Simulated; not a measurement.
Method: r²SCAN, scalar-relativistic; no spin polarisation; PAW, 500 eV, Γ-centred 10×10×10 mesh, 0.05 eV Gaussian smearing. The datasets are the program's generated set soft_2.

The calculation on XAs, where X is one element, gave:

```
Space group                                  : P-6m2 (No. 187)
Conventional cell                            : a = 3.913 Å, b = 3.913 Å, c = 3.579 Å, α = 90.00°, β = 90.00°, γ = 120.00°
Volume                                       : 23.73 Å³/atom
Band gap                                     : zero (semimetal)
Density of states at the Fermi level         : about 0.01 states/(eV·atom) (so small a value isn't resolved on this mesh)
Bader charges                                : X 1.74; As -1.74 e
f electrons (orthogonalised atomic orbitals) : X 13.99
Bulk modulus (Birch–Murnaghan)               : 80 GPa
Pressure derivative B0′                      : 3.9
```

Sites: X on 1a, As on 1f.

Problem. Which element is X?
A. Hf
B. Yb
C. Lu
D. Tm

Solution. C. X is Lu, so the compound is LuAs.

This is a trial structure: such lanthanide and actinide compounds mostly take the rock-salt structure.

Scalar-relativistic only: spin–orbit splittings of the heavy atoms' levels are missing.

Wall times with 2 atoms in the input, where recorded: r2SCAN fixed-volume relaxation (5 runs), 48 to 64 s each; r2SCAN single point, 56 s. They ran on 2 threads of Arm Neoverse V2. The times give a sense of scale, and aren't a controlled comparison. The hosts were shared, and the program was a development build.
